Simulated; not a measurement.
The elements of this relaxed trial crystal are hidden behind letters.

```
lattice vectors (Å)
   2.0679   -6.1445    0.0000
   2.0679    6.1445    0.0000
   0.0000    0.0000    3.9752
fractional positions
X 0.5000 0.5000 0.0000
Z 0.1658 0.8342 0.5000
Z 0.8342 0.1658 0.5000
Q 0.1575 0.8425 0.0000
Q 0.8425 0.1575 0.0000
Q 0.0000 0.0000 0.5000
Q 0.3435 0.6565 0.5000
Q 0.6565 0.3435 0.5000
```

Theory: DFT PBE, scalar-relativistic, plane waves, PAW. Plane waves to 420 eV, an 8×8×8 mesh through Γ for the 8-atom cell and 0.10 eV Gaussian smearing; no spin polarisation.

* Space group: Cmmm (No. 65)
* Conventional cell: a = 4.136 Å, b = 12.289 Å, c = 3.975 Å
* Volume per atom: 12.63 Å³
* Density: 8.70 g/cm³
* Formation energy: −2.78 eV/atom
* Gap on the 8×8×8 mesh of the 8-atom cell: 0 eV (a metal)

Energies are uncorrected and count from the elements' standard states at the same level.

**Question.** X is an s-block element of period 5, Z is a d-block element of period 6 and Q is a p-block element of period 2. Which elements are they?

**Answer.** X = Sr, Z = Ta, Q = O, so the formula is SrTa2O5. Density times volume gives a mean mass of 8.70 × 12.63/1.6605 = 66.2 u per atom, and this set has 66.2 u. Sr is surrounded by 12 O at 2.77–2.87 Å and 8 Ta at 3.52 Å; Ta is surrounded by 6 O at 1.99–2.18 Å, 2 Ta at 2.93 Å and 4 Sr at 3.52 Å; O on a site of symmetry m2m has 2 Ta at 1.99 Å, 6 O at 2.77–2.87 Å and 2 Sr at 2.83 Å; 2 more sites not described. Other sets within the hints have nearly the same mass, so mass alone doesn't settle it; this one was computed.

These runs have no spin–orbit coupling, which can matter for Ta. A later test with randomly moved atoms came back to the same energy, though modes that don't fit the test's cell weren't probed.

Wall times, where recorded: PBE single point (2 runs, 8 atoms), 24 to 25 s each; PBE cell relaxation (3 runs, 8 to 16 atoms), 34 s to 2.9 min each. They ran on one thread of Arm Neoverse V1. Launch command: `dft run input.yaml --threads 1 --pin off --max-ram 2560MiB --backend cpu --events-out ev --progress --plain --runs-dir out`. Each time covers all that its run computed. The hosts were shared with other jobs. The program was a development build.
